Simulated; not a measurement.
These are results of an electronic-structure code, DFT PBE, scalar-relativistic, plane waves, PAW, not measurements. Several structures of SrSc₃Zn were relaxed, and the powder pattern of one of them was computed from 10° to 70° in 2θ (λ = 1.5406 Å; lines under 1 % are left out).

Cu Kα1 powder pattern (kinematic, no thermal factors).
2θ (°) (relative intensity): 14.10 (11), 18.73 (4), 23.52 (26), 26.60 (23), 28.42 (7), 30.23 (100), 34.26 (67), 37.98 (59), 39.32 (11), 40.70 (4), 45.15 (9), 47.48 (16), 48.11 (6), 51.47 (14), 52.06 (39), 54.79 (19), 56.88 (1), 58.81 (4), 60.43 (2), 61.92 (4), 62.35 (14), 62.87 (3), 63.86 (21), 65.67 (5), 66.23 (9), 69.50 (3)

Task: Which structure gives it?
A. Space group P4mm (No. 99), tetragonal, a = 4.735 Å, c = 6.275 Å. Sr is surrounded by 8 Sc at 3.54–3.75 Å, 4 Zn at 3.68 Å and 4 Sc at 4.12 Å; Sc on a site of symmetry 2mm has 2 Zn at 2.74 Å, 6 Sc at 3.25–3.35 Å, 2 Sr at 3.75 Å and 2 Sr at 4.12 Å; Zn has 5 Sc at 2.68–2.74 Å, 1 Sc at 3.60 Å and 4 Sr at 3.68 Å; 1 more site not described.
B. Space group P4/mmm (No. 123), tetragonal, a = 5.225 Å, c = 5.850 Å. Around Sr lie 2 Sc at 2.92 Å, 4 Zn at 3.69 Å and 8 Sc at 3.92 Å; Sc on a site of symmetry mmm is surrounded by 2 Sc at 2.61 Å, 4 Sc at 3.69 Å, 4 Sr at 3.92 Å and 4 Zn at 3.92 Å; Zn has 4 Sr at 3.69 Å and 8 Sc at 3.92 Å; 1 more site not described.
C. Space group Pm-3m (No. 221), cubic, a = 5.269 Å. Sr is surrounded by 12 Sc at 3.73 Å; around Sc lie 2 Zn at 2.63 Å, 4 Sr at 3.73 Å and 8 Sc at 3.73 Å; Zn is surrounded by 6 Sc at 2.63 Å.

Result: A. Its strongest line, at 2θ = 30.23°, has d = λ/(2 sin θ) = 2.954 Å and is the (1 1 1) reflection of the conventional P4mm cell with a = 4.735 Å, c = 6.275 Å. The others have their strongest lines at 28.6° (B); 34.0° (C).

The cells needn't be stable.
